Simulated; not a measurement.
# The perfect (4,4) C nanotube

What gap, if any, does the (4,4) C nanotube have, and how does it change with the functional and under strain?

Calculated with an electronic-structure code; DFT PBE, plane waves, PAW; relaxation of a wire's period, in the first sound run; inputs show where later runs differ.

## (1) The structure

The cell holds 16 atoms: 16 C. Its edges and angles: a = 12.224 Å, b = 12.224 Å, c = 2.460 Å, α = 90.0°, β = 90.0°, γ = 90.0°. Vacuum lies along a and b. The structure's axis is c.

## (2) Relaxing the period

Band widths follow the bond lengths, so the wire is relaxed first. The atoms and the third cell vector are free; the box across stays fixed as vacuum. A Fermi-Dirac smearing is set since the result may be a metal. The pressure printed is a third of the stress's trace over the whole box, vacuum included; only the stress along the axis is relaxed.

input.yaml

```yaml
crystal:
  lattice:
    - [12.224, 0.0, 0.0]
    - [0.0, 12.224, 0.0]
    - [0.0, 0.0, 2.4595121467]
  atoms:
    - { symbol: C, position: [0.692135252, 0.610929348, 0.0] }
    - { symbol: C, position: [0.721858676, 0.500000019, 0.0] }
    - { symbol: C, position: [0.285701012, 0.557421265, 0.5] }
    - { symbol: C, position: [0.343122258, 0.65687778, 0.5] }
    - { symbol: C, position: [0.343122258, 0.343122258, 0.5] }
    - { symbol: C, position: [0.442578773, 0.285701012, 0.5] }
    - { symbol: C, position: [0.557421265, 0.714299026, 0.5] }
    - { symbol: C, position: [0.65687778, 0.65687778, 0.5] }
    - { symbol: C, position: [0.65687778, 0.343122258, 0.5] }
    - { symbol: C, position: [0.714299026, 0.442578773, 0.5] }
    - { symbol: C, position: [0.278141361, 0.500000019, 0.0] }
    - { symbol: C, position: [0.307864785, 0.38907069, 0.0] }
    - { symbol: C, position: [0.38907069, 0.692135252, 0.0] }
    - { symbol: C, position: [0.500000019, 0.721858676, 0.0] }
    - { symbol: C, position: [0.500000019, 0.278141361, 0.0] }
    - { symbol: C, position: [0.610929348, 0.307864785, 0.0] }
kpoints:
  mp_grid: { grid: [1, 1, 33] }
scf:
  occupations: { method: fermi_dirac, width: 0.05 }
hamiltonian:
  xc: pbe
relax:
  cell: { fix: [a, b, alpha, beta, gamma] }
  max_steps: 60
```

On the command line:

```
> dft run input.yaml --threads 4 --pin off --max-ram 16384MiB --backend cpu --events-out ev --progress --plain --runs-dir out
```

Numbers of over 12 decimals in the logs are rounded to 6 here.

What it wrote:

```text
Engine: dft, aarch64-unknown-linux-gnu
Pseudopotentials: kind: paw
Pseudopotential: C, paw, valence charge 4, recommended cutoff 420 eV (normal), C.paw
Functional definition: PBE
  parameter kappa = 0.804
  parameter beta = 0.066725
  exchange = pbe_x(kappa = kappa, mu = beta*pi^2/3)
  correlation = pbe_c(beta = beta)
Crystal: 16 atoms, lattice volume = 367.515 Å³
Basis set: ecut = 420 eV, 7121 PW (Γ), exchange–correlation on 180×180×36 points (8 copies of the dense FFT grid, shifted against one another)
Bands: 48, of which v1, the nominal top of the filled ones, is band 32 counted from 1 (31 counted from 0)
Symmetry: 8 space group operations
Space group: P4/m (ITA 83), of the structure as read, at distance tolerance 7.2e-5 Å
k-points: 17 of 33
Non-local potential: C, projectors of the file, l = 0: 2, l = 1: 2, l = 2: 1
PAW form: soft (Blöchl's): semilocal exchange-correlation on the pseudo side does not see the compensation charge
PAW one-centre angular grid: C, 110 points (default); XC on 64 Gauss nodes
Initial density: superposition of atomic densities (neutral atoms: chi_scale 0, normalization atom), corrected by the library's trained network
Initial wavefunctions: pseudopotential atomic-orbital guess
Functional: x = pbe(κ = 0.804, μ = 0.219515), c = pbe(β = 0.066725)
SCF iter   1: F=—  HF=-4010.559202 eV  |F-HF|=—  |Δ(HF+E_count)|=         —  Δρ=3.98e-3  dr2=4.42e-2  ethr=1.77e-3  ⟨swp⟩=13.0  Hψ=5873  notcnv=0  defer=77
preconditioner: auto → LDOS  [metal: Δε(μ)=0.105 eV  Ē_g=14.238 eV  σ=0.050 eV  W_gap=0.48  n_scr=44 (ndim 8)  ℏωp=15.5 eV  f_vac=0.582  D(μ)=0.94/eV (n_scr^D=4)  β→1.0]
SCF iter   2: F=—  HF=-4010.585389 eV  |F-HF|=—  |Δ(HF+E_count)|=   2.62e-2  Δρ=9.95e-4  dr2=1.21e-2  ethr=6.90e-5  ⟨swp⟩=3.6  Hψ=1783  notcnv=0  defer=144
SCF iter   3: F=—  HF=-4010.583646 eV  |F-HF|=—  |Δ(HF+E_count)|=   1.74e-3  Δρ=6.85e-4  dr2=6.69e-3  ethr=1.89e-5  ⟨swp⟩=2.5  Hψ=1245  notcnv=0  defer=144
SCF iter   4: F=—  HF=-4010.582034 eV  |F-HF|=—  |Δ(HF+E_count)|=   1.61e-3  Δρ=2.67e-4  dr2=9.29e-4  ethr=1.05e-5  ⟨swp⟩=2.0  Hψ=977  notcnv=0  defer=144
SCF iter   5: F=—  HF=-4010.581792 eV  |F-HF|=—  |Δ(HF+E_count)|=   2.41e-4  Δρ=5.66e-5  dr2=4.46e-5  ethr=1.45e-6  ⟨swp⟩=2.0  Hψ=1009  notcnv=0  defer=144
SCF iter   6: F=—  HF=-4010.582107 eV  |F-HF|=—  |Δ(HF+E_count)|=   3.14e-4  Δρ=7.63e-6  dr2=8.99e-7  ethr=6.97e-8  ⟨swp⟩=2.1  Hψ=1136  notcnv=0  defer=144
SCF iter   7: F=-4010.582106 eV  HF=-4010.582106 eV  |F-HF|=1.17e-8  |Δ(HF+E_count)|=   2.38e-7  Δρ=1.54e-6  dr2=1.65e-8  ethr=1.56e-10  ⟨swp⟩=3.2  Hψ=3133  notcnv=0
SCF 1 converged in 7 iterations: F = -4010.582106 eV  dr2 = 1.65e-8
  greatest PAW one-centre occupation: 0.676 electrons in one spin orbital (limit 2), on the C atom at site 9 (counted from 0), in its partial waves of l = 0
relax step   1: F+E_penalty+E_count = -4010.58210644 eV  Δ(F+E_penalty+E_count) = +0.000e0 eV  max|allowed force component| = 4.654e-1 eV/Å  Δτ_max = 0.0000 Å  P = +3.669 GPa  Ω = 367.515 Å³  fix = [a, b, alpha, beta, gamma]  reactions: a +4.250, b +4.250 GPa  (7 SCF iters, dr2 threshold 1.00e-7 eV, accepted)
Crystal: 16 atoms, lattice volume = 367.712 Å³
Initial density: handed on by an earlier stage of this run
Initial wavefunctions: those handed on with the density
iter 1 solved again at ethr=4.72e-4 eV; its pass at ethr=3.10e-3 eV (dr2=3.02e-1 eV) is discarded
SCF iter   1: F=—  HF=-4010.850624 eV  |F-HF|=—  |Δ(HF+E_count)|=         —  Δρ=9.52e-3  dr2=2.93e-1  ethr=4.72e-4  ⟨swp⟩=3.4  Hψ=3564  notcnv=0  defer=1
preconditioner: auto → LDOS  [metal: Δε(μ)=0.049 eV  Ē_g=13.979 eV  σ=0.050 eV  W_gap=0.24  n_scr=44 (ndim 8)  ℏωp=15.5 eV  f_vac=0.583  D(μ)=1.15/eV (n_scr^D=8)  β→1.0]
SCF iter   2: F=—  HF=-4010.883447 eV  |F-HF|=—  |Δ(HF+E_count)|=   3.28e-2  Δρ=5.88e-3  dr2=4.03e-1  ethr=4.58e-4  ⟨swp⟩=5.4  Hψ=2445  notcnv=0  defer=16
SCF iter   3: F=—  HF=-4010.765090 eV  |F-HF|=—  |Δ(HF+E_count)|=   1.18e-1  Δρ=7.70e-4  dr2=1.57e-3  ethr=4.58e-4  ⟨swp⟩=3.6  Hψ=1643  notcnv=0  defer=24
SCF iter   4: F=—  HF=-4010.765036 eV  |F-HF|=—  |Δ(HF+E_count)|=   5.45e-5  Δρ=1.03e-4  dr2=1.47e-5  ethr=2.46e-6  ⟨swp⟩=2.0  Hψ=1462  notcnv=0  defer=29
SCF iter   5: F=—  HF=-4010.765044 eV  |F-HF|=—  |Δ(HF+E_count)|=   8.04e-6  Δρ=3.60e-5  dr2=4.38e-6  ethr=2.50e-9  ⟨swp⟩=5.0  Hψ=3058  notcnv=0
SCF iter   6: F=-4010.765043 eV  HF=-4010.765043 eV  |F-HF|=1.48e-7  |Δ(HF+E_count)|=   7.39e-7  Δρ=8.40e-6  dr2=2.26e-7  ethr=2.50e-9  ⟨swp⟩=4.4  Hψ=2503  notcnv=0
SCF 2 converged in 6 iterations: F = -4010.765043 eV  dr2 = 2.26e-7
  greatest PAW one-centre occupation: 0.671 electrons in one spin orbital (limit 2), on the C atom at site 15 (counted from 0), in its partial waves of l = 0
relax step   2: F+E_penalty+E_count = -4010.76504305 eV  Δ(F+E_penalty+E_count) = -1.829e-1 eV  max|allowed force component| = 2.298e-1 eV/Å  Δτ_max = 0.0406 Å  P = +1.154 GPa  Ω = 367.712 Å³  energy of the carried Pulay correction = -2.551e-4 eV  fix = [a, b, alpha, beta, gamma]  reactions: a +1.228, b +1.228 GPa  (6 SCF iters, dr2 threshold 1.60e-6 eV, accepted)
Crystal: 16 atoms, lattice volume = 368.358 Å³
iter 1 solved again at ethr=6.12e-5 eV; its pass at ethr=3.10e-3 eV (dr2=3.92e-2 eV) is discarded
SCF iter   1: F=—  HF=-4010.796269 eV  |F-HF|=—  |Δ(HF+E_count)|=         —  Δρ=3.52e-3  dr2=4.14e-2  ethr=6.12e-5  ⟨swp⟩=2.9  Hψ=3126  notcnv=0  defer=2
preconditioner: auto → LDOS  [insulator: Δε(μ)=0.114 eV  Ē_g=13.962 eV  σ=0.050 eV  W_gap=0.52  n_scr=44 (ndim 8)  ℏωp=15.5 eV  f_vac=0.581  D(μ)=0.90/eV (n_scr^D=4)  ε∞_Penn≈2.2  β→1.0]
SCF iter   2: F=—  HF=-4010.802257 eV  |F-HF|=—  |Δ(HF+E_count)|=   5.99e-3  Δρ=2.25e-3  dr2=6.31e-2  ethr=6.12e-5  ⟨swp⟩=4.2  Hψ=2207  notcnv=0  defer=9
SCF iter   3: F=—  HF=-4010.783866 eV  |F-HF|=—  |Δ(HF+E_count)|=   1.84e-2  Δρ=3.21e-4  dr2=4.07e-4  ethr=6.12e-5  ⟨swp⟩=2.7  Hψ=1435  notcnv=0  defer=16
SCF iter   4: F=—  HF=-4010.784094 eV  |F-HF|=—  |Δ(HF+E_count)|=   2.28e-4  Δρ=4.87e-5  dr2=2.45e-6  ethr=6.36e-7  ⟨swp⟩=2.0  Hψ=1252  notcnv=0  defer=16
SCF iter   5: F=-4010.784095 eV  HF=-4010.784095 eV  |F-HF|=2.06e-7  |Δ(HF+E_count)|=   1.17e-6  Δρ=9.01e-6  dr2=3.20e-7  ethr=2.50e-9  ⟨swp⟩=4.9  Hψ=2846  notcnv=0
SCF 3 converged in 5 iterations: F = -4010.784095 eV  dr2 = 3.20e-7
  greatest PAW one-centre occupation: 0.669 electrons in one spin orbital (limit 2), on the C atom at site 15 (counted from 0), in its partial waves of l = 0
relax step   3: F+E_penalty+E_count = -4010.78409494 eV  Δ(F+E_penalty+E_count) = -1.905e-2 eV  max|allowed force component| = 1.011e-1 eV/Å  Δτ_max = 0.0149 Å  P = +0.050 GPa  Ω = 368.358 Å³  energy of the carried Pulay correction = -1.095e-3 eV  fix = [a, b, alpha, beta, gamma]  reactions: a +0.094, b +0.094 GPa  (5 SCF iters, dr2 threshold 1.60e-6 eV, accepted)
[...]
relax step   4: F+E_penalty+E_count = -4010.78513989 eV  Δ(F+E_penalty+E_count) = -1.045e-3 eV  max|allowed force component| = 7.683e-3 eV/Å  Δτ_max = 0.0056 Å  P = -0.008 GPa  Ω = 368.310 Å³  energy of the carried Pulay correction = -1.032e-3 eV  fix = [a, b, alpha, beta, gamma]  reactions: a -0.031, b -0.031 GPa  (5 SCF iters, dr2 threshold 6.38e-7 eV, accepted)
Initial wavefunctions: pseudopotential atomic-orbital guess (no wavefunctions were taken with the density)
iter 1 solved again at ethr=7.90e-7 eV; its pass at ethr=3.10e-3 eV (dr2=5.05e-4 eV) is discarded
SCF iter   1: F=—  HF=-4010.785810 eV  |F-HF|=—  |Δ(HF+E_count)|=         —  Δρ=1.12e-5  dr2=1.46e-7  ethr=7.90e-7  ⟨swp⟩=6.0  Hψ=7996  notcnv=0  defer=2
eigensolver tolerance schedule: the retry pair's looser diagonalisation over-reported the residual by 3450.91 of it (diagonalisation noise at 7.27 of the residual, at the tolerance the schedule requests for it); recorded, not acted on — ethr = c·dr2/N_el stays at c = 1.0e-1
preconditioner: auto → LDOS  [insulator: Δε(μ)=0.148 eV  Ē_g=13.998 eV  σ=0.050 eV  W_gap=0.63  n_scr=44 (ndim 8)  ℏωp=15.5 eV  f_vac=0.580  D(μ)=0.75/eV (n_scr^D=4)  ε∞_Penn≈2.2  β→1.0]
SCF iter   2: F=—  HF=-4010.786150 eV  |F-HF|=—  |Δ(HF+E_count)|=   3.40e-4  Δρ=7.48e-6  dr2=2.24e-7  ethr=2.29e-10  ⟨swp⟩=3.2  Hψ=2045  notcnv=0  defer=4
SCF iter   3: F=—  HF=-4010.786150 eV  |F-HF|=—  |Δ(HF+E_count)|=   5.16e-8  Δρ=2.06e-6  dr2=1.43e-8  ethr=2.29e-10  ⟨swp⟩=2.0  Hψ=1308  notcnv=0  defer=4
SCF iter   4: F=—  HF=-4010.786150 eV  |F-HF|=—  |Δ(HF+E_count)|=   3.41e-9  Δρ=2.42e-7  dr2=3.23e-10  ethr=2.23e-11  ⟨swp⟩=2.7  Hψ=1407  notcnv=0  defer=4
SCF iter   5: F=—  HF=-4010.786150 eV  |F-HF|=—  |Δ(HF+E_count)|=  2.72e-10  Δρ=1.95e-7  dr2=3.13e-10  ethr=1.00e-12  ⟨swp⟩=5.0  Hψ=2871  notcnv=0
SCF iter   6: F=-4010.786150 eV  HF=-4010.786150 eV  |F-HF|=3.46e-11  |Δ(HF+E_count)|=  1.22e-10  Δρ=1.97e-8  dr2=1.32e-12  ethr=1.00e-12  ⟨swp⟩=3.0  Hψ=2891  notcnv=0
SCF 5 converged in 6 iterations: F = -4010.786150 eV  dr2 = 1.32e-12
relax step   5: F+E_penalty+E_count = -4010.78614987 eV  Δ(F+E_penalty+E_count) = -1.010e-3 eV  max|allowed force component| = 7.914e-3 eV/Å  Δτ_max = 0.0000 Å  P = -0.001 GPa  Ω = 368.310 Å³  fix = [a, b, alpha, beta, gamma]  reactions: a -0.019, b -0.019 GPa  stress off target by 3.37e-2 GPa on what of the cell is left free  SCF on the basis re-selected at this cell (its energy is not comparable with the rows above)  (6 SCF iters)
basis re-selected at this cell: Δ(F+E_penalty+E_count) = -1.010e-3 eV, ΔP = +0.007 GPa vs the last step (what re-selecting the basis moved, of the pressure what is left beyond the Pulay correction that the steps carried, after the strain that the cell walked since its last selection, with what the two solves' SCF thresholds leave and, on support functions, any second-order correction that the steps lacked; it is no m [...]
SCF converged after 6 iterations
Free energy (F): -4010.786150 eV
Harris-Foulkes:  -4010.786150 eV  (|F-HF|=3.46e-11)
Internal energy: -4010.780105 eV  (E = F + TS)
E sigma→0 (E₀):  -4010.783128 eV
Entropy (-TS):   -0.006045 eV (-0.378 meV/atom)
Fermi energy:    0.158584 eV
--- Per-component energies (eV) ---
  E_band       = -585.560144
  E_kinetic    = 1450.152689
  E_local      = -13206.494070  (includes V_loc(G=0)·N_el)
  E_nonlocal   = 435.776509
  E_hartree    = 5895.452976
  E_xc         = -765.711373
  E_vxc        = -947.836472  (∫ρ·V_xc dr)
  E_paw        = -1588.866945  (= ΣΔE_a)
  E_vpaw       = -108.064802  (= ΣTr[D̂ρ^β])
  E_aug_tail   = 0.000125  (compensation charges beyond the density's cutoff)
  E_ewald      = 3768.909984
  E_smearing   = -0.006045  (= −TS)
  E_closure    = 0.000000  (closes the sum)
  Σ components = -4010.786150   (vs F -4010.786150, Δ=0.00e0)
--- Forces (eV/Å), atoms counted from 1 ---
  atom   1  C      0.00215435    -0.00677051     0.00000000
  atom   2  C     -0.00115741     0.00791441     0.00000000
  atom   3  C      0.00324734     0.00665591     0.00000000
  atom   4  C     -0.00483912    -0.00665500     0.00000000
  atom   5  C      0.00665500    -0.00483912     0.00000000
  atom   6  C     -0.00665591     0.00324734     0.00000000
  atom   7  C      0.00665591    -0.00324734     0.00000000
  atom   8  C     -0.00665500     0.00483912     0.00000000
  atom   9  C      0.00483912     0.00665500     0.00000000
  atom  10  C     -0.00324734    -0.00665591     0.00000000
  atom  11  C      0.00115741    -0.00791441     0.00000000
  atom  12  C     -0.00215435     0.00677051     0.00000000
  atom  13  C      0.00677051     0.00215435     0.00000000
  atom  14  C     -0.00791441    -0.00115741     0.00000000
  atom  15  C      0.00791441     0.00115741     0.00000000
  atom  16  C     -0.00677051    -0.00215435     0.00000000
  max |Σ_I F_I| component: 2.17e-18 eV/Å
--- Stress (GPa, compression-positive) ---
       -0.018607      -0.000000       0.000000
        0.000000      -0.018607       0.000000
        0.000000       0.000000       0.033724
  P = ⅓ Tr σ = -0.0012 GPa (-0.012 kbar)
--- Relaxed structure (4 steps of the walk, 4 accepted, 1 SCFs on fresh bases) ---
  F+E_penalty+E_count = -4010.78614987 eV   max|allowed force component| = 7.914e-3 eV/Å   (the final SCF, on the basis selected at the relaxed cell)
  cell:  # Å, volume = 368.3096 Å³
    - [12.224, 0, 0.0]
    - [0, 12.224, 0.0]
    - [0.0, 0.0, 2.464827]
  atoms:
    - { symbol: C, position: [0.695731, 0.613862, 0.0] }
    - { symbol: C, position: [0.726466, 0.500745, 0.0] }
    - { symbol: C, position: [0.281065, 0.557893, 0.500000] }
    - { symbol: C, position: [0.339349, 0.659595, 0.500000] }
    - { symbol: C, position: [0.340405, 0.339349, 0.500000] }
    - { symbol: C, position: [0.442107, 0.281065, 0.500000] }
    - { symbol: C, position: [0.557893, 0.718935, 0.500000] }
    - { symbol: C, position: [0.659595, 0.660651, 0.500000] }
    - { symbol: C, position: [0.660651, 0.340405, 0.500000] }
    - { symbol: C, position: [0.718935, 0.442107, 0.500000] }
    - { symbol: C, position: [0.273534, 0.499255, 0.0] }
    - { symbol: C, position: [0.304269, 0.386138, 0.0] }
    - { symbol: C, position: [0.386138, 0.695731, 0.0] }
    - { symbol: C, position: [0.499255, 0.726466, 0.0] }
    - { symbol: C, position: [0.500745, 0.273534, 0.0] }
    - { symbol: C, position: [0.613862, 0.304269, 0.0] }
```

Elapsed: 26 s, on 4 threads of Arm Neoverse V1, shared host; peak memory 0.9 GiB.

The steps of the relaxation:

| step | energy less that of the first step (eV) | largest force component (eV/Å) | pressure (GPa) | volume (Å³) |
| --- | --- | --- | --- | --- |
| 1 | 0.0000 | 0.4654 | 3.67 | 367.52 |
| 2 | -0.1829 | 0.2298 | 1.15 | 367.71 |
| 3 | -0.2020 | 0.1011 | 0.05 | 368.36 |
| 4 | -0.2030 | 0.0077 | -0.01 | 368.31 |
| 5* | -0.2040 | 0.0079 | 0.00 | 368.31 |

Relaxation steps marked * repeat the geometry before them on a plane-wave basis chosen anew for their cell, so energy and pressure can jump there.

Forces are held to the 8 operations that the run works with; a distortion that breaks them can't arise in this run.

| cell as run | before | after | change |
| --- | --- | --- | --- |
| c (Å) | 2.460 | 2.465 | +0.2 % |

The atoms that moved most (Å, along periodic axes as changes of fractional coordinates times the final cell, across vacuum about the mean position):

| atom | dx | dy | dz | length |
| --- | --- | --- | --- | --- |
| C14 | -0.009 | 0.056 | 0.000 | 0.057 |
| C2 | 0.056 | 0.009 | 0.000 | 0.057 |
| C11 | -0.056 | -0.009 | 0.000 | 0.057 |
| C15 | 0.009 | -0.056 | 0.000 | 0.057 |
| C6 | -0.006 | -0.057 | 0.000 | 0.057 |
| C3 | -0.057 | 0.006 | 0.000 | 0.057 |
| C10 | 0.057 | -0.006 | 0.000 | 0.057 |
| C7 | 0.006 | 0.057 | 0.000 | 0.057 |

This step gave:

| Item | Value |
| --- | --- |
| energy at zero smearing | -4010.7831 eV |
| cell length along the wire | 2.465 Å |

The cell's length comes to 2.465 Å with spin left out.

(Continued in part 2 of 3.)

[Logs are printed without paths, hosts, clocks, repeated set-up lines and the standing remarks that a program may print on its own settings, such as how far it seeks lower states.]

[Hosts, paths, dates, database ids (printed as entryN), source tags and the programs' standing remarks are cut or masked in the printed files.]
